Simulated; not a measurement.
# LuSb: computed DOS

```cif
data_structure
_symmetry_space_group_name_H-M 'P6_3/mmc'
_symmetry_Int_Tables_number 194
_cell_length_a 5.1854
_cell_length_b 5.1854
_cell_length_c 6.0337
_cell_angle_alpha 90.000
_cell_angle_beta 90.000
_cell_angle_gamma 120.000
_cell_volume 140.50
loop_
_atom_site_label
_atom_site_type_symbol
_atom_site_symmetry_multiplicity
_atom_site_Wyckoff_symbol
_atom_site_fract_x
_atom_site_fract_y
_atom_site_fract_z
_atom_site_occupancy
Lu1 Lu 2 d 0.33333 0.66667 0.75000 1
Sb1 Sb 2 c 0.33333 0.66667 0.25000 1
```

The runs use the primitive cell with vectors (5.185, 0.000, 0.000), (-2.593, 4.491, 0.000), (0.000, 0.000, 6.034) Å, to which the k mesh refers.

The cell was built from the wurtzite type and relaxed in the same program, and has space group P6_3/mmc; it needn't be a known or the stable phase. The relaxation left the symmetry of that type.

No spin–orbit coupling, which matters for the heavy atoms here.

The calculation used DFT, PBE, all-electron LAPW, scalar-relativistic.

Sampling and basis: a Γ-centred 8×8×5 k mesh, Fermi–Dirac smearing of 0.08 eV, basis error target 1 meV/atom, no spin polarisation.

Q: Which of the resolved shells contributes most within 0.3 eV of the Fermi level?

A: Lu 5d, with 70 % of all states there; Sb 5p follows with 27 %.

Q: Where is the centre of the filled Lu 4f states between -14 eV and the top of the filled states?

A: -5.60 eV from the Fermi level.

Q: Tabulate the density of states.

A: States per eV and cell, averaged over 0.4 eV, from -5.8 to 3.6 eV, with energies (bin centres) from the Fermi level; empty bins are left out. The partial columns, the largest 5 alone, are projections on Löwdin-orthogonalised atomic shells (those that the program's projection atoms carry: the occupied ones and, for some elements, an empty d or f shell; other empty shells have no column), summed over atoms of an element. Weights on diffuse s and p shells depend on that basis and aren't pure angular character.
```csv
E (eV),total,Lu 4f,Lu 5d,Sb 5p,Lu 6s,Sb 5s
-5.7,70.00,69.82,0.02,0.11,0.02,0.02
-4.1,1.10,0.01,0.19,0.63,0.24,0.01
-3.7,2.77,0.02,0.49,1.63,0.52,0.06
-3.3,2.80,0.02,0.47,1.75,0.44,0.07
-2.9,1.99,0.01,0.36,1.29,0.22,0.07
-2.5,2.88,0.01,0.53,2.11,0.13,0.04
-2.1,6.95,0.01,1.78,4.86,0.10,0.05
-1.7,4.24,0.01,1.52,2.61,0.02,0.01
-1.3,5.23,0.02,2.04,3.07,0.04,0.01
-0.9,1.54,0.01,0.49,1.00,0.01,0.01
-0.5,0.43,0.00,0.11,0.30,0.00,0.00
-0.1,0.08,0.00,0.03,0.04,0.00,0.00
0.3,0.38,0.00,0.35,0.02,0.00,0.00
0.7,1.45,0.00,1.32,0.06,0.03,0.00
1.1,3.72,0.00,3.15,0.19,0.16,0.02
1.5,3.64,0.00,2.85,0.16,0.31,0.03
1.9,4.32,0.00,3.19,0.18,0.59,0.08
2.3,6.40,0.00,4.58,0.39,0.80,0.16
2.7,4.96,0.00,3.62,0.32,0.40,0.20
3.1,7.54,0.00,5.50,0.50,0.67,0.25
3.5,7.84,0.00,5.42,1.20,0.18,0.13
```

The run behind this (4 atoms in its input) needed 2.3 min of wall time on one thread of Arm Neoverse V1, with a peak memory of 0.59 GiB. The command was `dft run input.yaml --threads 1 --pin off --max-ram 4096MiB --backend cpu --events-out ev --progress --plain --runs-dir out`. The host was shared, so the time is rough. The program was a development build.
